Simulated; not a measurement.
# Notes on HfBr2

```xyz
3
Lattice="0.0000 3.5963 0.0000 3.7624 -1.7982 0.0000 0.2007 1.7982 -6.2941" Properties=species:S:1:pos:R:3 pbc="T T T"
Hf    0.0000    0.0000    0.0000
Br    3.0901    1.7982   -4.8502
Br    0.8730    1.7982   -1.4439
```

The numbers come from plane-wave PAW DFT: r2SCAN, no spin polarisation, 500 eV, 8×8×8 Γ-centred k points, fermi-dirac occupations (width 0.1 eV). Nothing was relaxed.

(1) Is there a gap?

(2) Where is the largest force?

(3) Is it stable against the elements?

(4) How is the charge shared?

Origin: a known structure type with other elements, at an estimated volume, so it need not be a known compound. Caveats: many states at the Fermi level without spin polarisation, so a magnetic state may lie lower; atoms or cell far from equilibrium.

## Answers

(1) It is a metal, with about 1.7 states/eV a cell as the mean within 0.25 eV of the Fermi level, mostly Hf d (76 %) and Br p (12 %).

(2) The largest is on Br2 (and as large on other atoms): 3.56 eV/Å, components (-1.97, 0.00, 2.97). It makes 133° with the line to a nearest neighbour, Hf1 at 2.47 Å.

(3) -0.39 eV an atom against the elements' usual phases (free molecules for gases, crystals otherwise, with no correction for O₂ or N₂), so it is bound against them; other compounds may still compete. Relaxing would lower it.

(4) Bader charges in e: Hf +1.58, Br -0.79. In the mean Hf gives up most and Br takes most.

Time and hardware: the run behind this (3 atoms in its input) took 56 s on one thread (processor not recorded). The program was a development build.
